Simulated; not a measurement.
**ZnAu: reading a single point**

```xyz
4
Lattice="0.0122 3.2787 3.2228 3.1527 0.0346 3.2004 3.1494 3.2531 0.0379" Properties=species:S:1:pos:R:3 pbc="T T T"
Zn    1.3864    1.2846    1.2744
Zn    4.9657    4.5565    4.5463
Au    0.3658    3.2667    2.9574
Au    3.1528    3.3262    3.2724
```

The numbers come from plane-wave PAW DFT: PBE, no spin polarisation, 420 eV, 5×5×5 (shifted by 0.5, 0.5, 0.5 steps) k points, fermi-dirac occupations (width 0.1 eV). Nothing was relaxed.

Is it stable against the elements?

0.05 eV an atom against the elements' usual phases (free molecules for gases, crystals otherwise, with no correction for O₂ or N₂), too near zero to call. Relaxing would lower it.

Is there a gap?

It is a metal, with about 1.2 states/eV a cell as the mean within 0.25 eV of the Fermi level.

How is the charge shared?

Bader charges in e: Zn +0.55, Au -0.55. In the mean Zn gives up most and Au takes most.

What do density and ELF say about some of the short contacts?

Zn–Au at 2.26 Å: least valence density 0.64 e/Å³ and ELF 0.29 there. Zn–Zn at 2.72 Å: least valence density 0.22 e/Å³ and ELF 0.27 there. Au–Au at 2.81 Å: least valence density 0.35 e/Å³ and ELF 0.23 there. Both are smooth PAW fields, read partly inside the augmentation spheres.

Where is the largest force?

The largest is on Au3: 3.75 eV/Å, components (-2.35, -2.40, -1.66). It makes 163° with the line to a nearest neighbour, Zn1 at 2.26 Å, pointing away from it.

Origin: a cell with some sites substituted, so it need not be a known compound. Caveats: the k mesh is coarse if the cell is a metal; atoms or cell far from equilibrium.

The run behind this (4 atoms in its input) took 55 s on 2 threads (processor not recorded). The program was a development build.
